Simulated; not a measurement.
# Competing defect configurations in cubic perovskite CaTiO3, charge 0

Calculated with an electronic-structure code (density functional theory, PAW, plane waves); no spin–orbit coupling unless a column names it. Supercell Ca8SbTi7O23, charge 0, a = 7.683 Å, b = 7.683 Å, c = 7.683 Å, α = 90.00°, β = 90.00°, γ = 90.00°, the single k point (¼, ¼, ¼) without its symmetry partners. All starts hold the same atoms, so total energies compare directly. Each was relaxed with PBEsol in a fixed cell; other functionals are single points on PBEsol atoms.

Starts (places in fractions of the cell):
- start 1: Sb started on a Ti site and an O vacancy, 1.92 Å apart on the ideal sites at (0.250, 0.250, 0.250; 0.250, 0.250, 0.000)
- start 2: Sb started on a Ti site and an O vacancy, 4.29 Å apart on the ideal sites at (0.250, 0.250, 0.250; 0.250, 0.750, 0.000)
- start 3: Sb started on a Ti site and an O vacancy, 5.76 Å apart on the ideal sites at (0.250, 0.250, 0.250; 0.750, 0.750, 0.000)

Question: Which start is likely to end lowest, and by about how much?

Answer: PBEsol: start 1, by 2.25 eV over the next; r²SCAN: start 1, by 2.32 eV over the next.

| start | PBEsol energy above the lowest (eV) | r²SCAN energy above the lowest (eV) | moment (μB; PBEsol, r²SCAN) | nearest atoms at the end (Å) |
| --- | --- | --- | --- | --- |
| start 1 | 0.00 | 0.00 | 1.0; 1.0 | O 2.07, O 2.07, O 2.08, O 2.08 |
| start 2 | 2.25 | 2.32 | 1.0; 1.0 | O 1.99, O 1.99, O 1.99, O 1.99 |
| start 3 | 2.34 | 2.36 | 1.0; 1.0 | O 1.98, O 1.98, O 1.98, O 1.99 |

The functionals agree on the lowest. By r²SCAN the Boltzmann weight of the second against the lowest is about 2e-12 at 1000 K, before site counts and vibrations. By r²SCAN, against the pair started farthest apart (start 3), the nearest (start 1) lies 2.36 eV lower; the far pair isn't yet free of its partner and images.

Nearest atoms count from the first placed atom, else from the first vacant site. Each end is a point of small forces, not tested as a minimum, and a lower structure may exist that no start reached. The ideal cubic host may itself distort, and open points of one kind can be equal by symmetry.

Wall times with 39 atoms in the input: r2SCAN single point (3 runs), 27 to 69 s each; PBEsol relaxation (3 runs), 76 s to 2.3 min each. They ran on 8 threads of various Arm Neoverse and Intel Xeon processors. Launch command: `dft run in.yaml --threads 8 --pin off --max-ram 13300MiB --runs-dir r --events-out ev --progress --plain`. This isn't a like-for-like benchmark. The machines were shared, so the times are rough. The program was a development build.
